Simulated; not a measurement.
**An added P started as a split pair with an In atom in zincblende InP, 65 atoms, charge +1**

All numbers come from an electronic-structure code (PAW, plane waves, no spin–orbit coupling) at the single k point (¼, ¼, ¼) without its symmetry partners. The atoms were relaxed with PBEsol in a fixed cell; other functionals are single points on those atoms unless said otherwise. The valence top and gap of the host come from its small cell on a dense mesh, with the band extrema sought between the mesh points, lined up by the mean potential, PBEsol gap 0.57 eV, HSE06 gap 1.44 eV. The charge correction uses an assumed dielectric constant of 12.5.

Cell: a = 11.756 Å, b = 11.756 Å, c = 11.756 Å, α = 90.00°, β = 90.00°, γ = 90.00°.

Nearest atoms after relaxation, from the placed atom (for vacancies from the middle of the vacant sites): P at 2.21 Å, P at 2.26 Å, In at 2.44 Å, In at 3.04 Å, In at 3.13 Å, In at 3.34 Å, P at 3.39 Å, P at 3.54 Å.

Chemical potentials μ are those of reference phases of the elements at zero temperature by the same functional (the usual solids, diamond for C, grey Sn, and the molecules H2, N2, O2, F2, Cl2, Br2 and S8).

| functional | E(defect) − E(host) − Σ nμ + q·E_VBM (eV) | monopole (eV) | alignment (eV) | formation energy at E_F = VBM (eV) | moment (μB) | wall time, shared host |
| --- | --- | --- | --- | --- | --- | --- |
| PBEsol | 1.97 | 0.14 | 0.02 | 2.13 | 0 (no spin) | 22 s on NVIDIA H100 (relaxation) |
| HSE06 | 2.02 | 0.14 | 0.03 | 2.19 | 0 (no spin) | 54 s on NVIDIA H100 |

(1) How does the monopole term follow by hand for this cubic cell?

HSE06 one-electron levels near the gap (the ten most localised at most), from the host's valence top, not corrected for the charge's images:

```
level (eV)  spin  filling  atoms sharing it  element of the atom with most weight
     -0.19  both     2.00              47.6                                spread
     -0.15  both     2.00              47.6                                spread
      0.07  both     2.00              13.9                                     P
```

All elements are taken at their own reference at once; growth conditions shift these energies, within the limits that competing phases set.

One k point and a cell of this size can leave errors of several tenths of an eV in such numbers.

Answers

(1) q²·α·e²/(4πε₀)/(2εL) with the Madelung constant α = 2.837 and e²/4πε₀ = 14.40 eV·Å: 1 × 2.837 × 14.40 / (2 × 12.5 × 11.756) = 0.14 eV.

The added P settles into a bonding environment that the label "split pair with In" describes only in part. Its contacts with P at 2.21 and 2.26 Å are typical of P–P single bonds, while the In at 2.44 Å lies somewhat closer than in the host's own In–P bonds. Phosphorus readily bonds to itself, and such homopolar bonds let the extra atom share electrons with neighbouring anions instead of demanding more from In. This probably offsets part of the strain of inserting it.

PBEsol and HSE06 give nearly the same formation energy at the valence top, 2.13 and 2.19 eV, despite their very different gaps, which suggests that shifts in the defect energy and the band edge largely cancel. The filled level with most weight on P lies too close to the valence top to be called a deep state or a hole trap. Because only P is added, the energies refer to the P-rich limit, and the defect becomes costlier towards In-rich growth. Whether the positive charge state is the preferred one at any Fermi level remains open.
